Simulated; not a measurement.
The cell is LuBi built on the zincblende prototype; cell and atoms were relaxed with r2SCAN. Space group F-43m (No. 216), cubic; a = 6.925 Å in the conventional setting, 41.51 Å³ an atom. Around Lu lie 4 Bi at 3.00 Å; around Bi lie 4 Lu at 3.00 Å.

```
Lu Bi
1.0
     0.00000    3.46236    3.46236
     3.46236    0.00000    3.46236
     3.46236    3.46236    0.00000
Lu Bi
1 1
Direct
  0.00000 0.00000 0.00000
  0.25000 0.25000 0.25000
```

4 runs of a PAW code on this cell differ in the functional (and in the settings that go with it). Levels are in eV from each run's valence top; v1 is the last filled band, c1 the first empty one.

Run A, mean stress -2.1 GPa (compression positive):

| point | v5 | v3 | v1 | c1 | c2 | c3 |
| --- | --- | --- | --- | --- | --- | --- |
| Γ | -4.88 | -0.38 | -0.38 | 1.69 | 2.96 | 2.96 |
| X | -4.89 | -2.33 | 0.00 | 1.43 | 2.25 | 3.42 |
| U | -4.89 | -1.98 | -0.04 | 1.68 | 2.90 | 3.09 |
| L | -4.88 | -2.19 | -0.19 | 2.52 | 3.17 | 3.17 |

Run B, mean stress +0.9 GPa (compression positive):

| point | v5 | v3 | v1 | c1 | c2 | c3 |
| --- | --- | --- | --- | --- | --- | --- |
| Γ | -4.82 | -0.35 | -0.35 | 1.84 | 3.07 | 3.07 |
| X | -4.82 | -2.28 | 0.00 | 1.50 | 2.37 | 3.55 |
| U | -4.82 | -1.93 | -0.03 | 1.75 | 2.99 | 3.20 |
| L | -4.82 | -2.16 | -0.16 | 2.63 | 3.27 | 3.27 |

Run C, mean stress +0.6 GPa (compression positive):

| point | v5 | v3 | v1 | c1 | c2 | c3 |
| --- | --- | --- | --- | --- | --- | --- |
| Γ | -7.53 | -0.30 | -0.30 | 2.54 | 4.07 | 4.07 |
| X | -7.53 | -2.41 | 0.00 | 2.14 | 3.18 | 4.67 |
| U | -7.53 | -2.02 | 0.00 | 2.45 | 3.85 | 4.18 |
| L | -7.53 | -2.31 | -0.09 | 3.44 | 4.25 | 4.25 |

Run D, mean stress 0.0 GPa (compression positive):

| point | v5 | v3 | v1 | c1 | c2 | c3 |
| --- | --- | --- | --- | --- | --- | --- |
| Γ | -5.91 | -0.32 | -0.32 | 2.86 | 4.13 | 4.13 |
| X | -5.91 | -2.31 | 0.00 | 2.29 | 3.38 | 4.71 |
| U | -5.91 | -1.92 | -0.01 | 2.59 | 3.97 | 4.23 |
| L | -5.91 | -2.21 | -0.11 | 3.62 | 4.32 | 4.32 |

Q: Match the runs to LDA, PBE, r2SCANh, HSE06.

A: A is LDA, B is PBE, C is HSE06, D is r2SCANh. In order of the gap: LDA 1.43, PBE 1.50, HSE06 2.14, r2SCANh 2.29 eV.

Values at 0 K without nuclear motion; spin polarisation is off, and the phase may be a hypothetical one.

Spin-orbit coupling is left out; in compounds of Pb, Bi, Tl or Hg it can lower a gap by up to about 1 eV, split its edges or invert the bands.

The stress of a hybrid is loosely converged in these runs.

The meshes of the hybrids are coarse, so their gaps aren't converged to the digits shown.

Wall time of the runs with 2 atoms in the input: LDA single point, 2.6 s; PBE band structure, 4.8 s; PBE relaxation, 12 s; r2SCAN relaxation, 14 s; HSE06 single point, 50 s; r2SCANh single point, 57 s. They ran on 2 threads of Arm Neoverse V2. Launch command: `dft run input.yaml --threads 2 --pin off --max-ram 2211MiB --backend cpu --events-out ev --progress --plain --runs-dir out`. This isn't a like-for-like benchmark. The hosts were shared, so the times are rough. The program was a development build.
